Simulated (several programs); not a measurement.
What each method gives for MgBr2 (fluorite)

MgBr2 built on the fluorite prototype, relaxed with r2SCAN in the unnamed code, was computed with several methods. It is cubic, Fm-3m (No. 225); a = 6.803 Å in the conventional setting, 26.23 Å³ an atom. Mg is surrounded by 8 Br at 2.95 Å; Br is surrounded by 4 Mg at 2.95 Å. Computed, not measured; no magnetism was allowed, and whether the structure is a known phase isn't checked.

```
Mg Br
1.0
     0.00000    3.40130    3.40130
     3.40130    0.00000    3.40130
     3.40130    3.40130    0.00000
Mg Br
1 2
Cartesian
  0.0000 0.0000 0.0000
  1.7007 1.7007 1.7007
  5.1020 5.1020 5.1020
```

Gaps and times are for a single point on this cell; volume and bulk modulus come from each method's own relaxation or energy curve at fixed shape. Times are rough, from shared hosts (Arm Neoverse V2; NVIDIA H100 80GB HBM3). A dagger marks a closed or tiny gap in a crystal that DFT finds insulating: a failure of the method or a wrong SCF state. PM6 (MOPAC), PM7 (MOPAC), GFN1-xTB (tblite), GFN2-xTB (tblite) treat a cluster of cells at its zone centre, which samples few k points: where these miss a band edge, the gap comes out too large for that reason alone. Gaps from k meshes are read at a limited set of points (mesh, symmetry points, PBE's band edges), so each method's own least gap may be somewhat smaller. xTB and the PM methods were fitted mostly to molecules, and can miss a solid's gap by electronvolts. Minimal bases can be far off for gaps. Times of the plane-wave ladder aren't listed, since it ran on unlike processors and cards. GLLB-SC's gap includes the derivative discontinuity. G0W0 is at finite bands, cutoff and mesh. d marks a direct gap, i an indirect one (no mark: not told apart), a dash a value that wasn't computed or didn't pass its checks.

```tsv
method	kind	gap (eV)	own volume (Å³/atom)	bulk modulus (GPa)	atoms computed	processor time
PBEsol	semilocal	–	25.56	–	3	–
light PBE (260 eV and a coarse mesh)	light plane-wave	1.79 i	–	–	3	0.56 s
LDA	semilocal	1.51 i	24.66	–	3	–
PBE	semilocal	1.78 i	26.69	39	3	–
PBE/single zeta (GPAW)	small basis	1.45 i	–	–	3	–
r2SCAN	semilocal	2.59 i	26.23	42	3	–
GFN1-xTB (tblite)	tight binding	0.00†	27.04	39	cluster	–
PBE/SZV (CP2K)	small basis	0.52 i	–	–	3	–
PM7 (MOPAC)	semi-empirical	3.90	–	–	cluster	–
PBE/DZVP (CP2K)	small basis	1.65 i	–	–	3	–
PBE+SOC	semilocal	1.78 i	–	–	3	–
GFN2-xTB (tblite)	tight binding	3.05	27.87	34	cluster	–
PM6 (MOPAC)	semi-empirical	1.68	–	–	cluster	–
GLLB-SC (GPAW)	model potential	4.47	–	–	3	–
G0W0@r2SCAN (180 eV screening cutoff)	many-body	3.89	–	–	3	–
G0W0@PBE (260 eV screening cutoff)	many-body	3.57	–	–	3	–
PBE0	hybrid	3.53 i	–	–	3	–
HSE06	hybrid	2.84 i	26.07	–	3	–
Hartree-Fock	exact exchange	9.46 i	–	–	3	–
r2SCANh	hybrid	3.17 i	–	–	3	–
DDH-PBE0	hybrid	3.48 i	–	–	3	–
G0W0@PBE0 (180 eV screening cutoff)	many-body	4.28	–	–	3	–
G0W0@HSE06 (180 eV screening cutoff)	many-body	4.06	–	–	3	–
G0W0@LDA (140 eV screening cutoff)	many-body	3.29	–	–	3	–
HSE06+SOC	hybrid	2.83 i	–	–	3	–
```

Against HSE06 (2.84 eV) and with closed or daggered gaps left aside, the nearest gap at the points sampled is that of HSE06+SOC (-0.01 eV) and the farthest that of Hartree-Fock (+6.62 eV). HSE06 is only a yardstick of convenience, and nearness to it can be luck.

Volumes against r2SCAN's: PBEsol -2.6 %, LDA -6.0 %, PBE +1.7 %, GFN1-xTB (tblite) +3.1 %, GFN2-xTB (tblite) +6.3 %, HSE06 -0.6 %.

Only the rows marked +SOC include spin-orbit coupling.
